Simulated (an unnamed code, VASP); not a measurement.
## Two plane-wave programs on Nb2C

INCAR

```
  PREC = Accurate
  ENCUT = 520
  EDIFF = 1E-6
  ISMEAR = 0
  SIGMA = 0.1
  LREAL = False
  LASPH = True
  NELM = 100
  ALGO = Normal
  ISIF = 2
  LWAVE = False
  LCHARG = True
  GGA = PE
  LELF = True
  LVHAR = True
  NBANDS = 22
```

Contents of KPOINTS:

```
Automatic mesh
0
Gamma
  6 6 4
```

The input POSCAR:

```
Nb2C
1.0
    3.2927293400      0.0000000000      0.0000000000
    0.0000000000      3.2927293400      0.0000000000
    0.0000000000      0.0000000000      5.0312073800
Nb C
2 1
Direct
    0.5000000000      0.5000000000      0.5000000000
    0.5000000000      0.5000000000      0.0000000000
    0.0000000000      0.0000000000      0.5000000000
```

Input for the unnamed code:

```yaml
crystal:
  lattice:
    - [3.29272934, 0.0, 0.0]
    - [0.0, 3.29272934, 0.0]
    - [0.0, 0.0, 5.03120738]
  atoms:
    - { symbol: Nb, position: [0.5, 0.5, 0.5] }
    - { symbol: Nb, position: [0.5, 0.5, 0.0] }
    - { symbol: C, position: [0.0, 0.0, 0.5] }
basis:
  ecutwfc: 420
kpoints:
  mp_grid: { grid: [6, 6, 4] }
hamiltonian:
  xc: pbe
scf:
  occupations: { method: gaussian, width: 0.1 }
  lower_state_search: "off"
output:
  forces: true
  stress: true
  eigenvalues: true
```

Alike in both runs: task single point; functional PBE; k mesh 6 × 6 × 4; occupations gaussian, width 0.1 eV; no spin polarisation.

```csv
,VASP,unnamed code
version,VASP 6.6.1,unnamed code
potentials or method,"VASP PAW PBE potentials, release 64 (Nb_sv, C)","scalar-relativistic, plane waves, PAW"
plane-wave cutoff (eV),520,420
valence electrons in the cell,30,30
```

VASP gave:

- gap on the k mesh at the Fermi level (eV): none
- pressure (GPa): -15.9
- largest component of the traceless stress (GPa): 21.14

Which values does the unnamed code return?

gap on the k mesh at the Fermi level (eV): none; pressure (GPa): -15.7; largest component of the traceless stress (GPa): 20.99.

A gap of «none» marks a metal or a gap that the smearing closes.

Caveats: so large a pressure means that the cell lies far from this level's equilibrium, or that cutoff or potentials fall short (VASP).

Cost of the runs:

- unnamed code: 1.4 s of wall time on 1 thread of an Arm Neoverse V2, started by `dft run input.yaml --threads 1 --pin off --max-ram 2560MiB --backend cpu --events-out ev --progress --plain --runs-dir out`.

Each time is that of a single run on a shared host, so it is rough. A run may also have computed things that aren't shown. The unnamed code was a development build.
